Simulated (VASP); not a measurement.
# Mn₃Sn: self-consistent run

Mn₃Sn, Fm-3m (no. 225), 4 atoms in the cell. PBE; PAW potentials Sn_d, Mn_pv (PBE set).

## Input

INCAR:
```
ALGO     = Normal         # electronic algorithm
EDIFF    = 1E-6           # SCF threshold, eV
ENCUT    = 520            # plane-wave cutoff, eV
ISIF     = 2              # what is computed and relaxed
ISMEAR   = 1              # smearing method
ISYM     = -1           
LASPH    = T              # aspherical terms in the spheres
LCHARG   = F              # write CHGCAR
LMAXMIX  = 4              # l up to which the mixer works
LNONCOLLINEAR= T              # non-collinear magnetism
LORBIT   = 11             # projections on sites
LREAL    = F              # projectors in reciprocal space
LWAVE    = F              # write WAVECAR
MAGMOM   = 0 0 0 0.045 1.106 -3.119 -1.044 -1.069 3.678 4.03 -0.942 1.842 # initial moments
NELM     = 200            # most SCF steps
PREC     = Accurate       # precision mode
SIGMA    = 0.1            # smearing width, eV
```

KPOINTS:
```
k-points
0
Gamma
  6 6 6
```

POSCAR:
```
Mn3Sn
1.0
    0.0000000000      3.0604960000      3.0604960000
    3.0604960000      0.0000000000      3.0604960000
    3.0604960000      3.0604960000      0.0000000000
Sn Mn
1 3
Direct
    0.0000000000      0.0000000000      0.0000000000
    0.5000000000      0.5000000000      0.5000000000
    0.2500000000      0.2500000000      0.2500000000
    0.7500000000      0.7500000000      0.7500000000
```

Commands:
```
cat potpaw_PBE.64/Sn_d/POTCAR potpaw_PBE.64/Mn_pv/POTCAR > POTCAR
mpirun -np 1 vasp_ncl > vasp.out
```

## Result

- Pressure (GPa): -0.06
- Magnetisation (muB): -0.089, 0.152, -0.430
- Gap on the mesh (eV): 0.000
- Fermi level (eV): 10.160

VASP 6.6.1 took 1538 s on 1 core (Intel Xeon 6975P-C (Granite Rapids)), a shared host.
